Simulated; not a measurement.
## MnPS single point

input.yaml

```yaml
crystal:
  lattice:
    - [4.63039308, 0.0, 0.0]
    - [0.0, 5.56521388, 0.0]
    - [-0.01183162, 0.0, 3.38858188]
  atoms:
    - { symbol: Mn, position: [0.24824, 0.0, 0.2448] }
    - { symbol: Mn, position: [0.75176, 0.5, 0.7552] }
    - { symbol: P, position: [0.04766, 0.37149, 0.25547] }
    - { symbol: P, position: [0.95234, 0.87149, 0.74453] }
    - { symbol: S, position: [0.44104, 0.62236, 0.24239] }
    - { symbol: S, position: [0.55896, 0.12236, 0.75761] }
  symmetry: { tolerance: 0.0003 }
kpoints:
  mp_grid: { grid: [6, 5, 8], shift: [0, 0, 0] }
  band_path:
    path:
      - [0.0, 0.0, 0.0]
      - [0.0, -0.5, 0.0]
      - [0.5, -0.5, 0.0]
      - [0.5, 0.0, 0.0]
      - [0.0, 0.0, 0.0]
      - [0.5, 0.0, -0.5]
      - [0.5, -0.5, -0.5]
      - [0.0, -0.5, 0.0]
      - [0.0, -0.5, -0.5]
      - [0.0, 0.0, -0.5]
      - [0.0, 0.0, 0.0]
    npoints: 6
magnetization:
  spin_polarized: false
scf:
  occupations: { method: cold, width: 0.0636 }
  lower_state_search: "off"
  max_iter: 200
hamiltonian:
  pseudopotentials: { kind: paw }
  xc: r2scan
basis:
  ecutwfc: 500
  fft_grid_basis: typed
output:
  forces: true
  stress: true
  eigenvalues: true
  bader: true
  populations: true
  elf: true
  write_potential: true
  volumetric_format: npy
  dos:
    e_range: [-12, 8]
    de: 0.05
    projected: { site_lists: { Mn: [Mn], P: [P], S: [S] } }
checkpoint:
  read: saved_state
```

The run starts from an earlier solution of this cell. 

Parts of the output:

```
SCF iter   1: F=—  Δρ=8.98e-3  dr2=6.67e-3  dr2_τ=1.37e-2
SCF iter   2: F=—  S|Δr|=    0.00e0  Δρ=4.82e-3  dr2=3.47e-3  dr2_τ=2.62e-3
SCF iter   3: F=—  S|Δr|=    0.00e0  Δρ=3.22e-3  dr2=5.27e-3  dr2_τ=6.70e-4
SCF iter   4: F=—  S|Δr|=    0.00e0  Δρ=4.96e-4  dr2=3.55e-5  dr2_τ=3.38e-5
SCF iter   5: F=—  S|Δr|=    0.00e0  Δρ=1.29e-4  dr2=7.30e-6  dr2_τ=3.58e-7
SCF iter   6: F=—  S|Δr|=    0.00e0  Δρ=3.51e-5  dr2=5.25e-7  dr2_τ=3.16e-8
SCF iter   7: F=—  S|Δr|=    0.00e0  Δρ=1.44e-5  dr2=1.37e-7  dr2_τ=3.30e-9
SCF iter   8: F=-11139.2468 eV  S|Δr|=    0.00e0  Δρ=4.40e-6  dr2=8.26e-9  dr2_τ=3.37e-10
Free energy (F): -11139.2468 eV
Harris-Foulkes:  -11139.2468 eV  (|F-HF|=1.44e-9)
Internal energy: -11139.2579 eV  (E = F + TS)
E sigma→0 (E₀):  -11139.2505 eV
Entropy (-TS):   0.0111 eV (1.857 meV/atom)
Fermi energy:    11.0779 eV
Step filling:    the computed levels leave a gap of 0.0165 eV = 0.3 smearing widths at the electron count; against every level under it full and every level over it empty, smearing changes F+E_penalty+E_count by +3.588 meV and its σ→0 estimate by -0.125 meV
--- Per-component energies (eV) ---
  E_band       = -516.7907
  E_kinetic    = 973.9301
  E_local      = -5150.4519  (includes V_loc(G=0)·N_el)
  E_nonlocal   = 599.3569
  E_hartree    = 2159.1050
  E_xc         = -523.6605
  E_vxc        = -648.5545  (∫ρ·V_xc dr)
  E_paw        = -4985.2154  (= ΣΔE_a)
  E_vpaw       = -646.4763  (= ΣTr[D̂ρ^β])
  E_aug_tail   =  0.0000  (compensation charges beyond the density's cutoff)
  E_vtau       = 37.1900  (kinetic-family band-sum trace: ∫τ·v_τ [+ j·A + Jᵃ·Aᵃ] dr)
  E_ewald      = -4211.3546
  E_core_change = -0.9673  (= ΣΔE_core)
  E_smearing   = 0.0111  (= −TS)
--- Stress (GPa, compression-positive) ---
        2.7596       0.0000       0.2853
        0.0000      -0.1440       0.0000
        0.2853       0.0000     -20.0506
  P = ⅓ Tr σ = -5.8117 GPa (-58.117 kbar)
--- Löwdin populations: 6 sites ---
  site symbol       q [e]
     0     Mn     14.5998
     1     Mn     14.5998
     2      P      5.0121
     3      P      5.0121
     4      S      6.1079
     5      S      6.1079
  spilling = 0.0108 (of n_electrons = 52.0000)
```

Origin: a known structure type with other elements, at an estimated volume, so it need not be a known compound. Caveats: no spin polarisation, so a magnetic state may lie lower.

Timing: the run behind this (6 atoms in its input) took 2.8 min (wall time) on one thread (processor not recorded). The program was a development build.
